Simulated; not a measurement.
**Question.** Write an input for a full relaxation of cell and atoms of KYbO2 with PBEsol (scalar-relativistic), a cutoff of 420 eV (density cutoff 4 times that), a Γ-centred 12×12×12 mesh and Gaussian smearing of 0.05 eV, with collinear spin, starting moments 0.00, 1.00, 0.00, 0.00 μB on the atoms in order. Stop at forces under 0.01 eV/Å and stress under 0.04 GPa, or after 60 steps. Forces, stress and eigenvalues are wanted, and also Löwdin populations. The structure:
```
CELL_PARAMETERS angstrom
1.6966479151 0.9795601305 6.1594793688
-1.6966479151 0.9795601305 6.1594793688
0.0000000000 -1.9591202610 6.1594793688
ATOMIC_POSITIONS crystal
K 0.5000000000 0.5000000000 0.5000000000
Yb 0.0000000000 0.0000000000 0.0000000000
O 0.2667000000 0.2667000000 0.2667000000
O 0.7333000000 0.7333000000 0.7333000000
```

**Answer.** 
```yaml
crystal:
  lattice:
    - [1.6966479151, 0.9795601305, 6.1594793688]
    - [-1.6966479151, 0.9795601305, 6.1594793688]
    - [0.0, -1.959120261, 6.1594793688]
  atoms:
    - { symbol: K, position: [0.5, 0.5, 0.5] }
    - { symbol: Yb, position: [0.0, 0.0, 0.0], spin: 1.0 }
    - { symbol: O, position: [0.2667, 0.2667, 0.2667] }
    - { symbol: O, position: [0.7333, 0.7333, 0.7333] }
basis:
  ecutwfc: 420
  ecutrho_ratio: 4
kpoints:
  mp_grid: { grid: [12, 12, 12] }
hamiltonian:
  xc: pbesol
scf:
  occupations: { method: gaussian, width: 0.05 }
output:
  forces: true
  stress: true
  eigenvalues: true
  populations: true
magnetization:
  spin_polarized: true
relax:
  f_tol: 0.01
  max_steps: 60
  cell: { stress_tol: 0.04 }
```

Launched as:
```sh
dft run input.yaml --threads 4 --pin off --max-ram 8192MiB --backend cpu --events-out ev --progress --plain --runs-dir out
```

Run as written, it has 45 valence electrons, 1191 plane waves at Γ (in the final cell), 12 symmetry operations and 189 irreducible k-points; it took 82 SCF iterations in all. It ran for 88 s on 4 threads of Arm Neoverse V2, on a shared host, peak memory 0.76 GiB.

This is a trial structure made by placing the elements on a prototype's sites, so it needn't be the stable form.
